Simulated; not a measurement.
# Lattice vibrations of AlRu at Γ

Method: DFT PBE, scalar-relativistic, plane waves, PAW. Plane waves to 420 eV; Γ-centred k mesh 18×18×18; Fermi-Dirac smearing of 0.15 eV. No spin polarisation. Phonons by linear response, acoustic sum rule imposed.

Equilibrium structure at this level:
```
CELL_PARAMETERS angstrom
3.00594 0.00000 0.00000
0.00000 3.00594 0.00000
0.00000 0.00000 3.00594
ATOMIC_POSITIONS crystal
Al 0.50000 0.50000 0.50000
Ru 0.00000 0.00000 0.00000
```

The cell has the caesium chloride type, in a space group that the Crystallography Open Database lists for this formula; it was reached from a generator's guess. In a metal, frequencies depend on the k mesh and the smearing, soft modes most.

Optical modes at Γ:
```json
{"frequency (cm⁻¹)": "306", "degeneracy": "3"}
```

All 3 optical modes at Γ are real: no displacement of atoms at fixed cell lowers the energy to second order. Strains and modes at other wave vectors aren't tested by this run.

Run time: the PBE phonon run behind this needed 61 s on one thread of Arm Neoverse V1, with a peak memory of 0.83 GiB. The host was shared, so the time is rough. The program was a development build.
